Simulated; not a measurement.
Theory: DFT PBE, scalar-relativistic, plane waves, PAW. Several structures of ScGa2AsP2 were relaxed, and the powder pattern of one of them was computed from 10° to 70° in 2θ (λ = 1.5406 Å; lines under 1 % are left out).

Cu Kα1 powder pattern (kinematic, no thermal factors).
```csv
2θ (°),relative intensity
16.82,3
17.51,2
24.38,4
24.86,94
30.17,26
35.45,95
38.51,100
42.60,8
43.49,2
51.01,32
53.34,76
57.55,18
58.52,3
60.41,7
65.69,20
67.47,1
68.57,4
```

Task: Which structure gives it?
A.

```cif
data_structure
_symmetry_space_group_name_H-M 'P-4m2'
_symmetry_Int_Tables_number 115
_cell_length_a 3.7448
_cell_length_b 3.7448
_cell_length_c 7.7197
_cell_angle_alpha 90.000
_cell_angle_beta 90.000
_cell_angle_gamma 90.000
_cell_volume 108.26
loop_
_atom_site_label
_atom_site_type_symbol
_atom_site_symmetry_multiplicity
_atom_site_Wyckoff_symbol
_atom_site_fract_x
_atom_site_fract_y
_atom_site_fract_z
_atom_site_occupancy
Sc1 Sc 1 b 0.50000 0.50000 0.00000 1
Ga1 Ga 2 g 0.50000 0.00000 0.64467 1
P1 P 2 g 0.50000 0.00000 0.30879 1
As1 As 1 a 0.00000 0.00000 0.00000 1
```

B.

```cif
data_structure
_symmetry_space_group_name_H-M 'P6/mmm'
_symmetry_Int_Tables_number 191
_cell_length_a 4.5936
_cell_length_b 4.5936
_cell_length_c 10.3658
_cell_angle_alpha 90.000
_cell_angle_beta 90.000
_cell_angle_gamma 120.000
_cell_volume 189.42
loop_
_atom_site_label
_atom_site_type_symbol
_atom_site_symmetry_multiplicity
_atom_site_Wyckoff_symbol
_atom_site_fract_x
_atom_site_fract_y
_atom_site_fract_z
_atom_site_occupancy
Sc1 Sc 1 b 0.00000 0.00000 0.50000 1
Ga1 Ga 2 e 0.00000 0.00000 0.22870 1
P1 P 2 d 0.33333 0.66667 0.50000 1
As1 As 1 a 0.00000 0.00000 0.00000 1
```

C.

```cif
data_structure
_symmetry_space_group_name_H-M 'P4/mmm'
_symmetry_Int_Tables_number 123
_cell_length_a 5.0600
_cell_length_b 5.0600
_cell_length_c 5.2660
_cell_angle_alpha 90.000
_cell_angle_beta 90.000
_cell_angle_gamma 90.000
_cell_volume 134.83
loop_
_atom_site_label
_atom_site_type_symbol
_atom_site_symmetry_multiplicity
_atom_site_Wyckoff_symbol
_atom_site_fract_x
_atom_site_fract_y
_atom_site_fract_z
_atom_site_occupancy
Sc1 Sc 1 c 0.50000 0.50000 0.00000 1
Ga1 Ga 2 g 0.00000 0.00000 0.74637 1
P1 P 2 f 0.00000 0.50000 0.00000 1
As1 As 1 d 0.50000 0.50000 0.50000 1
```

Result: C. Its strongest line, at 2θ = 38.51°, has d = λ/(2 sin θ) = 2.336 Å and is the (1 0 2) reflection of the conventional P4/mmm cell with a = 5.060 Å, c = 5.266 Å. The others have their strongest lines at 35.8° (A); 22.3° (B).

The cells needn't be stable.
